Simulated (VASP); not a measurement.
# O₃: screened Coulomb integrals of an active space by constrained RPA: how much room the molecule needs

O₃, molecule in box, 3 atoms in the cell. PBE, constrained RPA for the effective Coulomb interaction; PAW potentials O_GW (PBE set).

| Room added around the molecule (Å) | Empty bands asked for | Screened Coulomb integral, mean over all pairs of target states (eV) | Bare Coulomb integral, mean over all pairs (eV) | Screened exchange between different states, mean (eV) | Bare exchange between different states, mean (eV) | Time (s) |
|---|---|---|---|---|---|---|
| 5 | 70 | 10.27 | 13.29 | 0.43 | 0.47 | 4.3 |
| 7 | 163 | 10.39 | 13.08 | 0.43 | 0.47 | 9.4 |
| 9 | 316 | 10.41 | 13.00 | 0.43 | 0.47 | 32 |
| 11 | 542 | 10.39 | 12.95 | 0.43 | 0.47 | 111 |

## Input of the first row

INCAR.step1:
```
SYSTEM = O
ALGO = Normal
EDIFF = 1E-7
ENCUT = 420
GGA = PE
ISMEAR = -1
LASPH = .TRUE.
LCHARG = .FALSE.
LWAVE = .TRUE.
NELM = 150
PREC = Accurate
SIGMA = 0.02
```

INCAR.step2, as INCAR.step1 but for:
```
- NELM = 150
+ LOPTICS = .TRUE.
+ NBANDS = 79
+ NELM = 40
+ NELMIN = 12
```

INCAR.step3:
```
SYSTEM = O
ALGO = CRPA
ENCUT = 420
ENCUTGW = 80
GGA = PE
ISMEAR = -1
LASPH = .TRUE.
LCHARG = .FALSE.
LOCALIZED_BASIS = BLOCH
LWAVE = .FALSE.
NBANDS = 80
NCRPA_BANDS = 9 10
NTARGET_STATES = 9 10
PREC = Accurate
PRECFOCK = Fast
SIGMA = 0.02
```

KPOINTS:
```
k-points
0
Gamma
  1 1 1
```

POSCAR:
```
O
1.0
    6.4700000000      0.0000000000      0.0000000000
    0.0000000000      6.3900000000      0.0000000000
    0.0000000000      0.0000000000      5.6600000000
O
3
Direct
    0.6134853200      0.3912832600      0.5582685500
    0.4469319900      0.4254460000      0.4577561800
    0.3865146800      0.6087167400      0.4417314500
```

Commands (each step's output is kept before the next begins):
```
cat potpaw_PBE.64/O_GW/POTCAR > POTCAR
cp INCAR.step1 INCAR
mpirun -np 8 vasp_std > vasp.out
cp INCAR.step2 INCAR
mpirun -np 8 vasp_std > vasp.out
cp INCAR.step3 INCAR
mpirun -np 8 vasp_std > vasp.out
```

VASP 6.6.1 took 4.3 s on 8 cores (Intel Xeon 6975P-C (Granite Rapids)), a shared host.
